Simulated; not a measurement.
All numbers below come from DFT PBE, scalar-relativistic, plane waves, PAW. All cells share a 420 eV cutoff and Γ-centred k meshes spaced at most about 0.3 Å⁻¹ (about 0.25 or finer for metals, 2π included). No spin polarisation.

These are static total energies at zero pressure.

Compare these two cells of Al3BAs2, each relaxed at this level.

1. Space group P-4m2 (No. 115), tetragonal, a = 3.873 Å, c = 9.511 Å. Al on a site of symmetry 2mm is surrounded by 2 B at 2.13 Å and 2 As at 2.48 Å; around Al on a site of symmetry -4m2 lie 2 As at 2.32 Å; around B lie 4 Al at 2.13 Å; As is surrounded by 1 Al at 2.32 Å and 2 Al at 2.48 Å.

2. Space group R-3m (No. 166), trigonal, a = 6.387 Å, c = 8.704 Å. Al has 2 B at 2.35 Å and 2 As at 2.52 Å; B is surrounded by 6 Al at 2.35 Å; As has 1 As at 2.38 Å and 3 Al at 2.52 Å.

Question: Which is lower in energy, and by how much?

Answer: Cell 2 is lower, by 158 meV/atom. Cell 1 has space group P-4m2 (No. 115), 23.8 Å³/atom and no gap on its mesh; cell 2 has space group R-3m (No. 166), 17.1 Å³/atom and no gap. Counting As or B atoms around Al (for each partner element, those within 1.25 times its shortest distance or 1.15 times the sum of covalent radii, where it is the nearest in units of that sum or under 1.3; a slash parts the counts of unlike sites), cell 1 has Al 2/4 and cell 2 has Al 4. Cell 2 holds As–As pairs (shortest 2.38 Å); in cell 1 the shortest As–As distance is 3.87 Å. The denser one is the lower, and pressure would at first widen the difference. Even the lower one lies +0.30 eV/atom against the reference forms of the elements (uncorrected), so neither is stable at this level. Both come from invented guesses. The lowest form computed isn't among them: it has space group P-3m1 (No. 164), 16.0 Å³/atom and lies 236 meV/atom below the best shown.

Cells relaxed within their symmetry can be saddle points. Some candidate types were left out of the draw beforehand, so a known form may be missing.
